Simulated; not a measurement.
Computed with DFT PBE, scalar-relativistic, plane waves, PAW. Settings: cutoff 420 eV, Γ-centred meshes spaced at most about 0.3 Å⁻¹, and about 0.25 Å⁻¹ or finer for metals (2π included), Gaussian smearing. No spin polarisation.

Each guess is relaxed in cell and atoms at zero pressure, on a coarse mesh first where it starts far from rest and then on a converged one. The steps can't lower the symmetry of the start, but it can rise. Energies are static (0 K, no zero-point motion).

Two unrelaxed guesses for Be3Cd2S:

A.

```xyz
6
Lattice="5.2575 0.0000 0.0000 -2.6288 4.5532 0.0000 0.0000 0.0000 4.7025" Properties=species:S:1:pos:R:3 pbc="T T T"
Be    2.6288    0.0000    0.0000
Be   -1.3144    2.2766    0.0000
Be    1.3144    2.2766    0.0000
Cd    0.0000    3.0355    1.2697
Cd    2.6288    1.5177    3.4329
S     0.0000    0.0000    0.0000
```

B.

```xyz
6
Lattice="3.9899 0.0000 0.0000 -1.9949 3.4553 0.0000 0.0000 0.0000 8.6917" Properties=species:S:1:pos:R:3 pbc="T T T"
Be    1.9950    1.1518    4.3459
Be    0.0000    0.0000    0.0000
Be    0.0000    0.0000    4.3459
Cd    0.0000    2.3036    2.1874
Cd    0.0000    2.3036    6.5043
S     1.9950    1.1518    0.0000
```

Problem. Do they relax into the same structure? If not, which is lower?

Solution. No. B ends lower, by 64 meV/atom. A: P-3m1 at 18.8 Å³/atom → P6/mmm at 15.3 Å³/atom; B: P-6m2 at 20.0 Å³/atom → P-6m2 at 21.0 Å³/atom. Counting Be or Cd atoms around S (for each partner element, those within 1.25 times its shortest distance or 1.15 times the sum of covalent radii, where it is the nearest in units of that sum or under 1.3; the shortest distance is added where it exceeds 1.18 times the sum of covalent radii), the end of A has S 6 from 2.4 Å and the end of B has S 3. End of A. Conventional cell: a = 4.820 Å, c = 4.565 Å. Be is surrounded by 4 Be at 2.41 Å, 2 S at 2.41 Å and 4 Cd at 2.67 Å; around Cd lie 6 Be at 2.67 Å and 3 Cd at 2.78 Å; S has 6 Be at 2.41 Å. End of B. Conventional cell: a = 3.608 Å, c = 11.192 Å. Be on its first site has 3 Be at 2.08 Å and 6 Cd at 2.62 Å; Cd is surrounded by 6 Be at 2.62 Å and 1 Cd at 3.16 Å; S is surrounded by 3 Be at 2.08 Å; 2 more sites not described.

Ends held by symmetry can be saddle points. Even the lowest of the cells shown lies +0.19 eV/atom against the elements. Some types were kept out of the candidates beforehand, so the set may lack a known form.
